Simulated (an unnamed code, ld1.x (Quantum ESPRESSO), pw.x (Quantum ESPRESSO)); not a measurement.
**Equation-of-state test of one PAW potential (Ru)**

ruthenium, PAW, made with ld1.x (Quantum ESPRESSO) 7.5 (PBEsol, scalar-relativistic). Core [Ar] 3d10, reference 4s2 4p6 4d7 5s0.5 5p0 (charge +0.5). Waves: 4s (bound): rcut 1.70, rcutus 2.15 bohr; 5s (bound): rcut 1.70, rcutus 2.15 bohr; 4p (bound): rcut 1.55, rcutus 2.10 bohr; 5p (bound, empty): rcut 1.55, rcutus 2.10 bohr; 4d (bound): rcut 1.35, rcutus 1.65 bohr; 4d channel at -0.05 Ry: rcut 1.35, rcutus 1.65 bohr. Local part: all-electron potential smoothed inside 1.65 bohr (lloc = -1). Core correction: none. Augmentation charge: PSQ, inside the norm-conserving radii.

Atomic tests: configuration tests: test run stopped at test 2 of 7 (negative rho); lowest eigenvalue of the overlap operator: -0.82 (p channel); it is negative, so in a basis up to 400 Ry S is not positive definite; density cutoff estimated by the generator: 284 Ry.

Crystal test: fcc Ru in pw.x 7.5, no spin, 15³ k-points, Fermi–Dirac smearing 0.01 Ry, cutoffs 85/680 Ry. The lattice is a test structure that the element need not adopt, and mesh and smearing are coarse.

pw.x input:

```
&control
  calculation='scf', prefix='x', pseudo_dir='./', outdir='./tmp', tstress=.true., disk_io='none'
/
&system
  ibrav=0, nat=1, ntyp=1, ecutwfc=85, ecutrho=680, nbnd=16,
  occupations='smearing', smearing='fd', degauss=0.01
/
&electrons
  conv_thr=1e-09, mixing_beta=0.4, electron_maxstep=70
/
ATOMIC_SPECIES
Ru 1.0 Ru.UPF
CELL_PARAMETERS angstrom
  0.00000000 1.88285593 1.88285593
  1.88285593 0.00000000 1.88285593
  1.88285593 1.88285593 0.00000000
ATOMIC_POSITIONS crystal
Ru 0.0000 0.0000 0.0000
K_POINTS automatic
15 15 15 0 0 0
```

```bash
pw.x < Ru.scf.in > Ru.scf.out
```

Task: How does the run end?

Result: Failed (cdiaghg: S matrix not positive definite). The atomic test gives a lowest overlap eigenvalue of -0.82 in the p channel. The ghost test of this file was not conclusive. Its overlap operator is not positive definite. Atomic configuration tests: test run stopped at test 2 of 7 (negative rho). The log shows:

```
Message from routine setup:
     using ibrav=0 with symmetry is DISCOURAGED, use correct ibrav instead
     lattice parameter (alat)  =       5.0319  a.u.
     unit-cell volume          =      90.0903 (a.u.)^3
     number of electrons       =        16.00
     number of Kohn-Sham states=           16
     kinetic-energy cutoff     =      85.0000  Ry
     charge density cutoff     =     680.0000  Ry
     scf convergence threshold =      1.0E-09
     Exchange-correlation= SLA  PW   PSX  PSC
     number of k points=   120  Fermi-Dirac smearing, width (Ry)=  0.0100
     Error in routine cdiaghg (27):
     S matrix not positive definite
```
